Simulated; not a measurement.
The cell below belongs to a search over invented structures; it isn't taken from experiment.

Input and command of a plane-wave DFT calculation:

```yaml
crystal:
  lattice:
    - [3.46768553, 0.0, 0.0]
    - [-1.73384276, 3.00310376, 0.0]
    - [0.0, 0.0, 5.47778873]
  atoms:
    - { symbol: Ti, position: [0.33333333, 0.66666667, 0.260932], spin: 1.0 }
    - { symbol: Cl, position: [0.66666667, 0.33333333, 0.73292005] }
    - { symbol: O, position: [0.0, 0.0, 0.00614795] }
basis:
  ecutwfc: 420
kpoints:
  mp_grid: { grid: [5, 5, 3] }
hamiltonian:
  xc: pbe
scf:
  occupations: { method: gaussian, width: 0.15 }
  lower_state_search: "off"
output:
  forces: true
  stress: true
  eigenvalues: true
  populations: true
magnetization:
  spin_polarized: true
relax:
  adjacent_minimum: "off"
  f_tol: 0.08
  max_steps: 16
  cell: { stress_tol: 0.8 }
```

```bash
dft run input.yaml --threads 1 --pin off --max-ram 2560MiB --backend cpu --events-out ev --progress --plain --runs-dir out
```

Processor: Intel(R) Xeon(R) Processor @ 2.50GHz (Skylake/Cascade Lake), 1 thread, on a host shared with other jobs.

**Question.** How long does it run, and how much memory does it take?

**Answer.** About 79 s, peak memory 0.36 GiB. It solves 17 bands at 12 k points (after reduction by symmetry) with about 1051 plane waves (on the last cell), in 91 SCF iterations over 9 ionic steps.
